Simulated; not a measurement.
# BeB2: from a trial structure to a relaxed crystal

These are results of an electronic-structure code, DFT PBE, scalar-relativistic, plane waves, PAW, not measurements. Cutoff 420 eV, Γ-centred k mesh, Gaussian smearing, no spin polarisation in the final step.

The start puts BeB2 on the sites of a reported LaI2 cell (I4/mmm, No. 139), with Be in place of La, B in place of I, at a guessed volume.

```
CELL_PARAMETERS angstrom
-1.16852 1.16852 4.16220
1.16852 -1.16852 4.16220
1.16852 1.16852 -4.16220
ATOMIC_POSITIONS crystal
Be 0.00000 0.00000 0.00000
B 0.36500 0.36500 0.00000
B 0.63500 0.63500 0.00000
```

Cell and atoms relax at zero pressure; the relaxation can't lower the symmetry of the start. After a coarse first stage the cell is made exact in the group found at 0.06 Å.

Formation energies are uncorrected and refer to the elements' standard structures at the same level.

(1) What does it relax into?

(2) What are its volume, energy, density and gap?

Answers

(1) It keeps I4/mmm (No. 139). Conventional cell: a = 2.079 Å, c = 8.938 Å. Around Be lie 4 Be at 2.08 Å and 8 B at 2.12 Å; B has 8 B at 2.04–2.08 Å and 4 Be at 2.12 Å.

Space group I4/mmm (No. 139). a = 2.079 Å, b = 2.079 Å, c = 8.938 Å, α = 90.00°, β = 90.00°, γ = 90.00°
```json
{"atom": "Be", "site": "2a", "symmetry": "4/mmm", "x": "0.0000", "y": "0.0000", "z": "0.0000"}
{"atom": "B", "site": "4e", "symmetry": "4mm", "x": "0.0000", "y": "0.0000", "z": "0.3294"}
```

(2) The volume per atom is 6.44 Å³, the density is 2.63 g/cm³ and the energy over the elements is 0.86 eV/atom. The gap on the 30×30×30 mesh is 0 eV (a metal).

The final run used a 30×30×30 mesh on its 3-atom cell and 0.10 eV smearing. The k mesh leaves about 4 meV/atom of noise in metals. A structure relaxed within its symmetry needn't be a true minimum. The steps took about 2.7 core-minutes in all.